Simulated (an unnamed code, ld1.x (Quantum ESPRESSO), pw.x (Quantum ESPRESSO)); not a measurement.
## pw.x on bcc Tl: one setting changed

Potential: norm-conserving Troullier–Martins (Kleinman–Bylander form), ld1.x (Quantum ESPRESSO) 7.5, LDA (PW92); core [Xe] 4f14, reference 5d10 6s2 6p1; waves: 6p (bound): rc 3.08 bohr; 5d (bound): rc 1.55 bohr; 6s (bound): rc 1.80 bohr; local part: the s channel; core correction: none.

The reference run (k-mesh 12³, cutoffs 110/440 Ry, Fermi–Dirac 0.01 Ry, mixing_beta 0.4, conv_thr 1e-9, no spin) gives 0.08 GPa at 27.495 Å³/atom, where all-electron LAPW gives -0.27 GPa. This run, with its own iteration cap, changes smearing to fermi, a wrong or extreme entry chosen on purpose.

```
&control
  calculation='scf', prefix='x', pseudo_dir='./', outdir='./tmp', tstress=.true., disk_io='none'
/
&system
  ibrav=0, nat=1, ntyp=1, ecutwfc=110, ecutrho=440, nbnd=14,
  occupations='smearing', smearing='fermi', degauss=0.01
/
&electrons
  conv_thr=1e-09, mixing_beta=0.4, electron_maxstep=70
/
ATOMIC_SPECIES
Tl 1.0 Tl.UPF
CELL_PARAMETERS angstrom
  -1.90136098 1.90136098 1.90136098
  1.90136098 -1.90136098 1.90136098
  1.90136098 1.90136098 -1.90136098
ATOMIC_POSITIONS crystal
Tl 0.0000 0.0000 0.0000
K_POINTS automatic
12 12 12 0 0 0
```

```bash
pw.x < Tl.scf.in > Tl.scf.out
```

How does the run end?

It stops with "set_occupations: smearing fermi unknown".

```
Error in routine  set_occupations (1):
      smearing fermi unknown
```

Cost: one of the runs behind this took 2.7 s of wall time on one thread of Arm Neoverse N1. The host was shared, so the time is rough.
